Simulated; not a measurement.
# TiC/SiC/Ag: conductance against the thickness of the layer

Wanted: T(E), the conductance and its decay constant for TiC/SiC/Ag. The lower electrode is TiC rock salt(111), the upper one Ag fcc(111); the barrier is SiC wurtzite(0001) (whole bilayers). In the first transport cell, after relaxation, the nearest pair of electrode and barrier is Ti–C at 2.12 Å, along the normal, at the lower face and Ag–Si at 2.85 Å, at a slant, at the upper one. All share a net of side 3.09 Å, which strains the lower electrode by +0.9 %, the upper one by +5.3 % and the barrier by +0.0 %, against typed lattice constants near PBE's. The first steps treat the bulk electrodes alone.

Method: PBE DFT, plane waves, PAW files, in the first sound run; inputs show where later runs differ.

## (1) The starting structure

Symmetry: R-3m, No. 166, trigonal system. The conventional cell has a = 3.090 Å, b = 3.090 Å, c = 7.451 Å, α = 90.00°, β = 90.00°, γ = 120.00°. Nearest to Ti lie 6 C at 2.17 Å. Nearest to C lie 6 Ti at 2.17 Å. Farther neighbours are not listed.

## (2) The strained electrode, 6 atoms, electrode TiC rock salt(111)

The electrode is held to the junction's net and relaxed along the normal; its spacing is used for the ideal lead layers.

The input, input.yaml:

```yaml
crystal:
  lattice:
    - [3.09, 0.0, 0.0]
    - [-1.545, 2.6760184977, 0.0]
    - [0.0, 0.0, 7.4513796809]
  atoms:
    - { symbol: Ti, position: [0.0, 0.0, 0.0] }
    - { symbol: C, position: [0.3333333333, 0.6666666667, 0.1666666667] }
    - { symbol: Ti, position: [0.6666666667, 0.3333333333, 0.3333333333] }
    - { symbol: C, position: [0.0, 0.0, 0.5] }
    - { symbol: Ti, position: [0.3333333333, 0.6666666667, 0.6666666667] }
    - { symbol: C, position: [0.6666666667, 0.3333333333, 0.8333333333] }
kpoints:
  mp_grid: { grid: [12, 12, 4] }
scf:
  occupations: { method: fermi_dirac, width: 0.1 }
  max_iter: 150
hamiltonian:
  xc: pbe
relax:
  f_tol: 0.01
  max_steps: 40
  cell: { fix: [a, b, angles] }
```

On the command line:

```console
$ dft run input.yaml --threads 4 --pin off --max-ram 12288MiB --backend cpu --events-out ev --progress --plain --runs-dir out
```

Numbers of over 12 decimals in the logs are rounded to 6 here.

The log of the run:

```text
Engine: dft, aarch64-unknown-linux-gnu
Pseudopotentials: kind: paw
Pseudopotential: Ti, paw, valence charge 12, recommended cutoff 420 eV (normal), Ti.paw
Pseudopotential: C, paw, valence charge 4, recommended cutoff 420 eV (normal), C.paw
Functional definition: PBE
  parameter kappa = 0.804
  parameter beta = 0.066725
  exchange = pbe_x(kappa = kappa, mu = beta*pi^2/3)
  correlation = pbe_c(beta = beta)
Crystal: 6 atoms, lattice volume = 61.615 Å³
Basis set: ecut = 420 eV, 1213 PW (Γ), exchange–correlation on 48×48×100 points (8 copies of the dense FFT grid, shifted against one another)
Bands: 30, of which v1, the nominal top of the filled ones, is band 24 counted from 1 (23 counted from 0)
Symmetry: 36 space group operations
Space group: R-3m (ITA 166), of the structure as read, at distance tolerance 3.9e-5 Å
k-points: 69 of 576
Non-local potential: Ti, projectors of the file, l = 0: 3, l = 1: 2, l = 2: 3, l = 3: 1
Non-local potential: C, projectors of the file, l = 0: 2, l = 1: 2, l = 2: 1
PAW form: soft (Blöchl's): semilocal exchange-correlation on the pseudo side does not see the compensation charge
PAW one-centre angular grid: Ti, 590 points (default); XC on 64 Gauss nodes
PAW one-centre angular grid: C, 110 points (default); XC on 64 Gauss nodes
Initial density: superposition of atomic densities (neutral atoms: chi_scale 0, normalization atom), corrected by the library's trained network
Initial wavefunctions: pseudopotential atomic-orbital guess
Functional: x = pbe(κ = 0.804, μ = 0.219515), c = pbe(β = 0.066725)
SCF iter   1: F=—  HF=-8256.817295 eV  |F-HF|=—  |Δ(HF+E_count)|=         —  Δρ=3.69e-3  dr2=5.68e-3  ethr=1.77e-3  ⟨swp⟩=4.0  Hψ=7761  notcnv=0
preconditioner: auto → Kerker (q_TF=auto, 2.617 Å⁻¹)  [metal: Δε(μ)=0.060 eV  Ē_g=6.706 eV  σ=0.100 eV  W_gap=0.15  n_scr=24 (ndim 8)  ℏωp=23.2 eV  f_vac=0.000  D(μ)=0.90/eV (n_scr^D=2)]
SCF iter   2: F=—  HF=-8256.816217 eV  |F-HF|=—  |Δ(HF+E_count)|=   1.08e-3  Δρ=1.77e-3  dr2=8.66e-4  ethr=1.18e-5  ⟨swp⟩=2.3  Hψ=3219  notcnv=0
SCF iter   3: F=—  HF=-8256.816258 eV  |F-HF|=—  |Δ(HF+E_count)|=   4.01e-5  Δρ=9.84e-4  dr2=2.85e-4  ethr=1.80e-6  ⟨swp⟩=2.1  Hψ=2479  notcnv=0
SCF iter   4: F=—  HF=-8256.816267 eV  |F-HF|=—  |Δ(HF+E_count)|=   9.85e-6  Δρ=1.25e-4  dr2=7.61e-6  ethr=5.94e-7  ⟨swp⟩=2.4  Hψ=2666  notcnv=0
SCF iter   5: F=—  HF=-8256.816250 eV  |F-HF|=—  |Δ(HF+E_count)|=   1.74e-5  Δρ=2.38e-5  dr2=1.92e-7  ethr=1.58e-8  ⟨swp⟩=2.0  Hψ=2895  notcnv=0
SCF iter   6: F=-8256.816250 eV  HF=-8256.816250 eV  |F-HF|=1.80e-9  |Δ(HF+E_count)|=   1.62e-9  Δρ=7.48e-6  dr2=2.25e-8  ethr=2.08e-10  ⟨swp⟩=4.0  Hψ=6140  notcnv=0
SCF 1 converged in 6 iterations: F = -8256.816250 eV  dr2 = 2.25e-8
  greatest PAW one-centre occupation: 0.999 electrons in one spin orbital (limit 2), on the Ti atom at site 4 (counted from 0), in its partial waves of l = 0
relax step   1: F+E_penalty+E_count = -8256.81625008 eV  Δ(F+E_penalty+E_count) = +0.000e0 eV  max|allowed force component| = 9.758e-26 eV/Å  Δτ_max = 0.0000 Å  P = -2.379 GPa  Ω = 61.615 Å³  fix = [a, b, alpha, beta, gamma]  reactions: a -4.090, b -4.090 GPa  (6 SCF iters, dr2 threshold 1.00e-7 eV, accepted)
Crystal: 6 atoms, lattice volume = 61.795 Å³
Initial density: handed on by an earlier stage of this run
Initial wavefunctions: those handed on with the density
iter 1 solved again at ethr=8.05e-7 eV; its pass at ethr=3.10e-3 eV (dr2=3.87e-4 eV) is discarded
SCF iter   1: F=—  HF=-8256.816437 eV  |F-HF|=—  |Δ(HF+E_count)|=         —  Δρ=6.90e-4  dr2=3.55e-4  ethr=8.05e-7  ⟨swp⟩=2.0  Hψ=10478  notcnv=0
preconditioner: auto → Kerker (q_TF=auto, 2.616 Å⁻¹)  [metal: Δε(μ)=0.027 eV  Ē_g=6.708 eV  σ=0.100 eV  W_gap=0.07  n_scr=24 (ndim 8)  ℏωp=23.1 eV  f_vac=0.000  D(μ)=0.89/eV (n_scr^D=2)]
SCF iter   2: F=—  HF=-8256.816371 eV  |F-HF|=—  |Δ(HF+E_count)|=   6.63e-5  Δρ=2.44e-4  dr2=2.46e-5  ethr=7.40e-7  ⟨swp⟩=2.0  Hψ=2904  notcnv=0
SCF iter   3: F=—  HF=-8256.816368 eV  |F-HF|=—  |Δ(HF+E_count)|=   3.10e-6  Δρ=1.19e-4  dr2=5.83e-6  ethr=5.13e-8  ⟨swp⟩=2.8  Hψ=3774  notcnv=0
SCF iter   4: F=-8256.816367 eV  HF=-8256.816367 eV  |F-HF|=1.15e-7  |Δ(HF+E_count)|=   6.68e-7  Δρ=2.66e-5  dr2=3.31e-7  ethr=1.25e-9  ⟨swp⟩=3.0  Hψ=7235  notcnv=0
SCF 2 converged in 4 iterations: F = -8256.816367 eV  dr2 = 3.31e-7
relax step   2: F+E_penalty+E_count = -8256.81636691 eV  Δ(F+E_penalty+E_count) = -1.168e-4 eV  max|allowed force component| = 9.594e-26 eV/Å  Δτ_max = 0.0000 Å  P = -3.085 GPa  Ω = 61.795 Å³  energy of the carried Pulay correction = -2.979e-4 eV  fix = [a, b, alpha, beta, gamma]  reactions: a -4.476, b -4.476 GPa  (4 SCF iters, dr2 threshold 6.00e-7 eV, accepted)
Crystal: 6 atoms, lattice volume = 61.754 Å³
iter 1 solved again at ethr=4.00e-8 eV; its pass at ethr=3.10e-3 eV (dr2=1.92e-5 eV) is discarded
SCF iter   1: F=—  HF=-8256.816481 eV  |F-HF|=—  |Δ(HF+E_count)|=         —  Δρ=1.53e-4  dr2=1.77e-5  ethr=4.00e-8  ⟨swp⟩=2.0  Hψ=10286  notcnv=0
preconditioner: auto → Kerker (q_TF=auto, 2.616 Å⁻¹)  [metal: Δε(μ)=0.026 eV  Ē_g=6.716 eV  σ=0.100 eV  W_gap=0.07  n_scr=24 (ndim 8)  ℏωp=23.1 eV  f_vac=0.000  D(μ)=0.89/eV (n_scr^D=2)]
SCF iter   2: F=—  HF=-8256.816473 eV  |F-HF|=—  |Δ(HF+E_count)|=   7.69e-6  Δρ=4.59e-5  dr2=8.81e-7  ethr=3.70e-8  ⟨swp⟩=2.0  Hψ=2904  notcnv=0
SCF iter   3: F=-8256.816473 eV  HF=-8256.816473 eV  |F-HF|=2.46e-8  |Δ(HF+E_count)|=   1.16e-7  Δρ=1.95e-5  dr2=1.21e-7  ethr=4.79e-10  ⟨swp⟩=4.0  Hψ=6217  notcnv=0
SCF 3 converged in 3 iterations: F = -8256.816473 eV  dr2 = 1.21e-7
relax step   3: F+E_penalty+E_count = -8256.81647273 eV  Δ(F+E_penalty+E_count) = -1.058e-4 eV  max|allowed force component| = 9.252e-26 eV/Å  Δτ_max = 0.0000 Å  P = -2.927 GPa  Ω = 61.754 Å³  energy of the carried Pulay correction = -2.309e-4 eV  fix = [a, b, alpha, beta, gamma]  reactions: a -4.390, b -4.390 GPa  (3 SCF iters, dr2 threshold 2.30e-7 eV, accepted)
Initial wavefunctions: pseudopotential atomic-orbital guess (no wavefunctions were taken with the density)
iter 1 solved again at ethr=3.66e-8 eV; its pass at ethr=3.10e-3 eV (dr2=1.75e-5 eV) is discarded
SCF iter   1: F=—  HF=-8256.816715 eV  |F-HF|=—  |Δ(HF+E_count)|=         —  Δρ=2.38e-5  dr2=1.55e-7  ethr=3.66e-8  ⟨swp⟩=3.1  Hψ=12275  notcnv=0
preconditioner: auto → Kerker (q_TF=auto, 2.616 Å⁻¹)  [metal: Δε(μ)=0.025 eV  Ē_g=6.715 eV  σ=0.100 eV  W_gap=0.06  n_scr=24 (ndim 8)  ℏωp=23.1 eV  f_vac=0.000  D(μ)=0.89/eV (n_scr^D=2)]
SCF iter   2: F=—  HF=-8256.816713 eV  |F-HF|=—  |Δ(HF+E_count)|=   1.21e-6  Δρ=1.30e-5  dr2=4.17e-8  ethr=3.23e-10  ⟨swp⟩=2.0  Hψ=2617  notcnv=0
SCF iter   3: F=—  HF=-8256.816713 eV  |F-HF|=—  |Δ(HF+E_count)|=   1.38e-8  Δρ=4.17e-6  dr2=1.18e-8  ethr=8.69e-11  ⟨swp⟩=2.4  Hψ=3624  notcnv=0
SCF iter   4: F=—  HF=-8256.816713 eV  |F-HF|=—  |Δ(HF+E_count)|=   2.13e-9  Δρ=8.85e-7  dr2=3.01e-10  ethr=2.47e-11  ⟨swp⟩=2.0  Hψ=2840  notcnv=0
SCF iter   5: F=-8256.816713 eV  HF=-8256.816713 eV  |F-HF|=7.28e-12  |Δ(HF+E_count)|=  3.64e-11  Δρ=2.22e-7  dr2=2.83e-11  ethr=1.00e-12  ⟨swp⟩=4.0  Hψ=6442  notcnv=0
SCF 4 converged in 5 iterations: F = -8256.816713 eV  dr2 = 2.83e-11
relax step   4: F+E_penalty+E_count = -8256.81671349 eV  Δ(F+E_penalty+E_count) = -2.408e-4 eV  max|allowed force component| = 8.116e-26 eV/Å  Δτ_max = 0.0000 Å  P = -2.922 GPa  Ω = 61.754 Å³  fix = [a, b, alpha, beta, gamma]  reactions: a -4.387, b -4.387 GPa  stress off target by 7.17e-3 GPa on what of the cell is left free  SCF on the basis re-selected at this cell (its energy is not comparable with the rows above)  (5 SCF iters)
basis re-selected at this cell: Δ(F+E_penalty+E_count) = -2.408e-4 eV, ΔP = +0.005 GPa vs the last step (what re-selecting the basis moved, of the pressure what is left beyond the Pulay correction that the steps carried, after the strain that the cell walked since its last selection, with what the two solves' SCF thresholds leave and, on support functions, any second-order correction that the steps lacked; it is no m [...]
SCF converged after 5 iterations
Free energy (F): -8256.816713 eV
Harris-Foulkes:  -8256.816713 eV  (|F-HF|=7.28e-12)
Internal energy: -8256.786450 eV  (E = F + TS)
E sigma→0 (E₀):  -8256.801582 eV
Entropy (-TS):   -0.030264 eV (-5.044 meV/atom)
Fermi energy:    14.489115 eV
--- Per-component energies (eV) ---
  E_band       = -343.672846
  E_kinetic    = 1084.572804
  E_local      = -2349.810277  (includes V_loc(G=0)·N_el)
  E_nonlocal   = 95.719411
  E_hartree    = 951.228954
  E_xc         = -441.545054
  E_vxc        = -551.340624  (∫ρ·V_xc dr)
  E_paw        = -3435.438601  (= ΣΔE_a)
  E_vpaw       = -525.272648  (= ΣTr[D̂ρ^β])
  E_aug_tail   = 0.000454  (compensation charges beyond the density's cutoff)
  E_ewald      = -4161.514140
  E_smearing   = -0.030264  (= −TS)
  E_closure    = 0.000000  (closes the sum)
  Σ components = -8256.816713   (vs F -8256.816713, Δ=0.00e0)
--- Forces (eV/Å), atoms counted from 1 ---
  atom   1  Ti     0.00000000     0.00000000     0.00000000
  atom   2  C      0.00000000     0.00000000     0.00000000
  atom   3  Ti    -0.00000000    -0.00000000    -0.00000000
  atom   4  C     -0.00000000     0.00000000     0.00000000
  atom   5  Ti     0.00000000     0.00000000     0.00000000
  atom   6  C      0.00000000     0.00000000     0.00000000
  max |Σ_I F_I| component: 1.73e-26 eV/Å
--- Stress (GPa, compression-positive) ---
       -4.387309       0.000000       0.000000
       -0.000000      -4.387309       0.000000
        0.000000       0.000000       0.007168
  P = ⅓ Tr σ = -2.9225 GPa (-29.225 kbar)
--- Relaxed structure (3 steps of the walk, 3 accepted, 1 SCFs on fresh bases) ---
  F+E_penalty+E_count = -8256.81671349 eV   max|allowed force component| = 8.116e-26 eV/Å   (the final SCF, on the basis selected at the relaxed cell)
  cell:  # Å, volume = 61.7544 Å³
    - [3.090000, 0, 0]
    - [-1.545000, 2.676018, 0]
    - [0, 0, 7.468276]
  atoms:
    - { symbol: Ti, position: [0, 0, 0] }
    - { symbol: C, position: [0.333333, 0.666667, 0.166667] }
    - { symbol: Ti, position: [0.666667, 0.333333, 0.333333] }
    - { symbol: C, position: [0, 0, 0.5] }
    - { symbol: Ti, position: [0.333333, 0.666667, 0.666667] }
    - { symbol: C, position: [0.666667, 0.333333, 0.833333] }
```

The job ended after 6.6 s (4 threads of Arm Neoverse V1, shared host; peak memory 0.44 GiB; 23 s of CPU time).

Step by step:

| step | energy less that of the first step (eV) | largest force component (eV/Å) | pressure (GPa) | volume (Å³) |
| --- | --- | --- | --- | --- |
| 1 | 0.0000 | 0.0000 | -2.38 | 61.61 |
| 2 | -0.0001 | 0.0000 | -3.08 | 61.79 |
| 3 | -0.0002 | 0.0000 | -2.93 | 61.75 |
| 4* | -0.0005 | 0.0000 | -2.92 | 61.75 |

Relaxation steps marked * repeat the geometry before them on a plane-wave basis chosen anew for their cell, so energy and pressure can jump there.

Forces are held to the 36 operations that the run works with; a distortion that breaks them can't arise in this run.

| conventional cell, symmetrised | before | after | change |
| --- | --- | --- | --- |
| a (Å) | 3.090 | 3.090 | +0.0 % |
| b (Å) | 3.090 | 3.090 | +0.0 % |
| c (Å) | 7.451 | 7.468 | +0.2 % |
| volume (Å³/atom) | 10.27 | 10.29 | +0.2 % |

Final coordinates:

```cif
data_structure
_symmetry_space_group_name_H-M 'P 1'
_symmetry_Int_Tables_number 1
_cell_length_a 3.0900
_cell_length_b 3.0900
_cell_length_c 7.4683
_cell_angle_alpha 90.000
_cell_angle_beta 90.000
_cell_angle_gamma 120.000
_cell_volume 61.75
loop_
_atom_site_label
_atom_site_type_symbol
_atom_site_fract_x
_atom_site_fract_y
_atom_site_fract_z
_atom_site_occupancy
Ti1 Ti 0.00000 0.00000 0.00000 1
C2 C 0.33333 0.66667 0.16667 1
Ti3 Ti 0.66667 0.33333 0.33333 1
C4 C 0.00000 0.00000 0.50000 1
Ti5 Ti 0.33333 0.66667 0.66667 1
C6 C 0.66667 0.33333 0.83333 1
```

Numbers from this step:

```
free energy  : -8256.8167 eV
Fermi energy : 14.49 eV
pressure     : -2.922 GPa
```

## (3) The strained electrode, 3 atoms, electrode Ag fcc(111)

System of this step: Ag. Symmetry: R-3m, No. 166, trigonal system. The conventional cell has a = 3.090 Å, b = 3.090 Å, c = 6.921 Å, α = 90.00°, β = 90.00°, γ = 120.00°. Nearest to Ag lie 12 Ag at 2.92 to 3.09 Å.

The electrode is held to the junction's net and relaxed along the normal; its spacing is used for the ideal lead layers.

input.yaml, the sections that differ from step 2:

```yaml
crystal:
  lattice:
    - [3.09, 0.0, 0.0]
    - [-1.545, 2.6760184977, 0.0]
    - [0.0, 0.0, 6.9213721338]
  atoms:
    - { symbol: Ag, position: [0.0, 0.0, 0.0] }
    - { symbol: Ag, position: [0.3333333333, 0.6666666667, 0.3333333333] }
    - { symbol: Ag, position: [0.6666666667, 0.3333333333, 0.6666666667] }
kpoints:
  mp_grid: { grid: [12, 12, 5] }
# scf, hamiltonian, relax: as in step 2
```

The log of the run:

```text
[...]
Crystal: 3 atoms, lattice volume = 57.232 Å³
Basis set: ecut = 420 eV, 1115 PW (Γ), exchange–correlation on 48×48×96 points (8 copies of the dense FFT grid, shifted against one another)
Bands: 35, of which v1, the nominal top of the filled ones, is band 29 counted from 1 (28 counted from 0)
Symmetry: 36 space group operations
[...]
k-points: 81 of 720
[...]
SCF iter   1: F=—  HF=-22771.564144 eV  |F-HF|=—  |Δ(HF+E_count)|=         —  Δρ=9.39e-4  dr2=2.49e-4  ethr=1.77e-3  ⟨swp⟩=5.5  Hψ=9532  notcnv=0  defer=20
[...]
SCF iter   6: F=-22771.565263 eV  HF=-22771.565263 eV  |F-HF|=1.35e-10  |Δ(HF+E_count)|=   2.32e-9  Δρ=9.17e-7  dr2=4.06e-10  ethr=2.11e-11  ⟨swp⟩=1.7  Hψ=8388  notcnv=0
SCF 1 converged in 6 iterations: F = -22771.565263 eV  dr2 = 4.06e-10
[...]
relax step   1: F+E_penalty+E_count = -22771.56526271 eV  Δ(F+E_penalty+E_count) = +0.000e0 eV  max|allowed force component| = 1.606e-26 eV/Å  Δτ_max = 0.0000 Å  P = -4.390 GPa  Ω = 57.232 Å³  fix = [a, b, alpha, beta, gamma]  reactions: a -5.901, b -5.901 GPa  (6 SCF iters, dr2 threshold 1.00e-7 eV, accepted)
Crystal: 3 atoms, lattice volume = 56.566 Å³
[...]
SCF iter   5: F=-22771.568120 eV  HF=-22771.568120 eV  |F-HF|=6.27e-9  |Δ(HF+E_count)|=   1.72e-7  Δρ=8.62e-6  dr2=3.97e-8  ethr=5.26e-10  ⟨swp⟩=3.9  Hψ=8402  notcnv=0
SCF 2 converged in 5 iterations: F = -22771.568120 eV  dr2 = 3.97e-8
relax step   2: F+E_penalty+E_count = -22771.56811956 eV  Δ(F+E_penalty+E_count) = -2.857e-3 eV  max|allowed force component| = 8.757e-27 eV/Å  Δτ_max = 0.0000 Å  P = -3.475 GPa  Ω = 56.566 Å³  energy of the carried Pulay correction = +2.534e-4 eV  fix = [a, b, alpha, beta, gamma]  reactions: a -5.282, b -5.282 GPa  (5 SCF iters, dr2 threshold 3.00e-7 eV, accepted)
Crystal: 3 atoms, lattice volume = 56.628 Å³
[...]
SCF iter   4: F=-22771.568122 eV  HF=-22771.568122 eV  |F-HF|=1.31e-10  |Δ(HF+E_count)|=   1.12e-9  Δρ=3.88e-6  dr2=4.09e-9  ethr=8.63e-11  ⟨swp⟩=4.0  Hψ=8928  notcnv=0
SCF 3 converged in 4 iterations: F = -22771.568122 eV  dr2 = 4.09e-9
relax step   3: F+E_penalty+E_count = -22771.56812184 eV  Δ(F+E_penalty+E_count) = -2.286e-6 eV  max|allowed force component| = 5.325e-27 eV/Å  Δτ_max = 0.0000 Å  P = -3.564 GPa  Ω = 56.628 Å³  energy of the carried Pulay correction = +2.297e-4 eV  fix = [a, b, alpha, beta, gamma]  reactions: a -5.343, b -5.343 GPa  (4 SCF iters, dr2 threshold 4.92e-8 eV, accepted)
[...]
SCF iter   5: F=-22771.567884 eV  HF=-22771.567884 eV  |F-HF|=7.28e-12  |Δ(HF+E_count)|=  4.37e-11  Δρ=7.25e-8  dr2=2.02e-12  ethr=1.00e-12  ⟨swp⟩=5.0  Hψ=11476  notcnv=0
SCF 4 converged in 5 iterations: F = -22771.567884 eV  dr2 = 2.02e-12
relax step   4: F+E_penalty+E_count = -22771.56788420 eV  Δ(F+E_penalty+E_count) = +2.376e-4 eV  max|allowed force component| = 2.150e-29 eV/Å  Δτ_max = 0.0000 Å  P = -3.561 GPa  Ω = 56.628 Å³  fix = [a, b, alpha, beta, gamma]  reactions: a -5.341, b -5.341 GPa  stress off target by 1.23e-3 GPa on what of the cell is left free  SCF on the basis re-selected at this cell (its energy is not comparable with the rows above)  (5 SCF iters)
basis re-selected at this cell: Δ(F+E_penalty+E_count) = +2.376e-4 eV, ΔP = +0.003 GPa vs the last step (what re-selecting the basis moved, of the pressure what is left beyond the Pulay correction that the steps carried, after the strain that the cell walked since its last selection, with what the two solves' SCF thresholds leave and, on support functions, any second-order correction that the steps lacked; it is no m [...]
SCF converged after 5 iterations
Free energy (F): -22771.567884 eV
[...]
Internal energy: -22771.538902 eV  (E = F + TS)
E sigma→0 (E₀):  -22771.553393 eV
Entropy (-TS):   -0.028982 eV (-9.661 meV/atom)
Fermi energy:    15.200787 eV
[...]
--- Stress (GPa, compression-positive) ---
       -5.340949      -0.000000      -0.000000
       -0.000000      -5.340949      -0.000000
       -0.000000      -0.000000      -0.001226
  P = ⅓ Tr σ = -3.5610 GPa (-35.610 kbar)
--- Relaxed structure (3 steps of the walk, 3 accepted, 1 SCFs on fresh bases) ---
[...]
cell:  # Å, volume = 56.6280 Å³
    - [3.090000, 0, 0]
    - [-1.545000, 2.676018, 0]
    - [0, 0, 6.848312]
  atoms:
    - { symbol: Ag, position: [0, 0, 0] }
    - { symbol: Ag, position: [0.333333, 0.666667, 0.333333] }
    - { symbol: Ag, position: [0.666667, 0.333333, 0.666667] }
```

Wall time 6.3 s (4 threads); peak memory 0.43 GiB; 22 s of CPU time.

Relaxation path:

| step | energy less that of the first step (eV) | largest force component (eV/Å) | pressure (GPa) | volume (Å³) |
| --- | --- | --- | --- | --- |
| 1 | 0.0000 | 0.0000 | -4.39 | 57.23 |
| 2 | -0.0029 | 0.0000 | -3.47 | 56.57 |
| 3 | -0.0029 | 0.0000 | -3.56 | 56.63 |
| 4* | -0.0026 | 0.0000 | -3.56 | 56.63 |

Relaxation steps marked * repeat the geometry before them on a plane-wave basis chosen anew for their cell, so energy and pressure can jump there.

Forces are held to the 36 operations that the run works with; a distortion that breaks them can't arise in this run.

| conventional cell, symmetrised | before | after | change |
| --- | --- | --- | --- |
| a (Å) | 3.090 | 3.090 | +0.0 % |
| b (Å) | 3.090 | 3.090 | +0.0 % |
| c (Å) | 6.921 | 6.848 | -1.1 % |
| volume (Å³/atom) | 19.08 | 18.88 | -1.1 % |

Final coordinates:

```xyz
3
Lattice="3.0900 0.0000 0.0000 -1.5450 2.6760 0.0000 0.0000 0.0000 6.8483" Properties=species:S:1:pos:R:3 pbc="T T T"
Ag    0.0000    0.0000    0.0000
Ag    0.0000    1.7840    2.2828
Ag    1.5450    0.8920    4.5655
```

This step gave:

| Quantity | Value |
| --- | --- |
| free energy | -22771.5679 eV |
| Fermi energy | 15.20 eV |
| pressure | -3.561 GPa |

[end of part 1 of 6]

[Logs are printed without paths, hosts, clocks, repeated set-up lines and the standing remarks that a program may print on its own settings, such as how far it seeks lower states.]

[Hosts, paths, dates, database ids (printed as entryN), source tags and the programs' standing remarks are cut or masked in the printed files.]
